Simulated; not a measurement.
This input for ReO3-type GdBr3 was spoiled on purpose:

```yaml
crystal:
  lattice:
    - [5.6615911111, 0.0, 0.0]
    - [0.0, 5.6615911111, 0.0]
    - [0.0, 0.0, 5.6615911111]
  atoms:
    - { symbol: Gd, position: [0.0, 0.0, 0.0], spin: 7.0 }
    - { symbol: Br, position: [0.5, 0.0, 0.0] }
    - { symbol: Br, position: [0.0, 0.0, 0.5] }
    - { symbol: Br, position: [0.0, 0.5, 0.0] }
basis:
  ecutwfc: 420
  ecutrho_ratio: 4
kpoints:
  mp_grids: { grid: [4, 4, 4] }
hamiltonian:
  xc: pbe
  hubbard: { sites: [{ species: Gd, l: f, u_eff: 6.0 }] }
scf:
  occupations: { method: gaussian, width: 0.05 }
  max_iter: 50
output:
  forces: true
  stress: true
magnetization:
  spin_polarized: true
```

Launched as:
```sh
dft run input.yaml --threads 2 --pin off --max-ram 2662MiB --backend cpu --events-out ev --progress --plain --runs-dir out
```

Q: What is wrong with it?

A: A misspelt key. Against the sound input: kpoints.mp_grid: "mp_grid" → "mp_grids" (the cap on iterations is only a precaution).

What the program printed:

```
Error: YAML parse error: error: line 15 column 3: unknown field `mp_grids`, expected one of mp_grid, list, band_path, initial_grid, further_shifts
  --> <input>:15:3
   |
```

The input was refused before any iteration. It ran for 0.02 s on 2 threads of Arm Neoverse V2 (shared host), peak memory 0.021 GiB. The run before the change (PBE+U (U_eff = 6 eV on Gd 4f), 420 eV, 4×4×4 mesh) gave:

| run | P (GPa) | gap on the mesh (eV) | cell moment (μB) | largest force component (eV/Å) |
| --- | --- | --- | --- | --- |
| sound | 0.0 | 2.92 | 7.00 | 0.000 |

The two runs also differ in their start: the sound one had the moments 7.68, 0.00, 0.00, 0.00 μB typed, and went on from the state of an earlier run.

This is a trial structure; measured cells of the compound in the Crystallography Open Database are in space group C2/m. The ideal cubic cell shuts out tilts of the octahedra, which such structures often take.

Of that run: The run wasn't fully tested for a lower electronic state. The program warned that the potential is rough where the density is thin (voids or gaps), so long spacings are poorly fixed. The moments were started parallel, and the real magnetic order may be another.
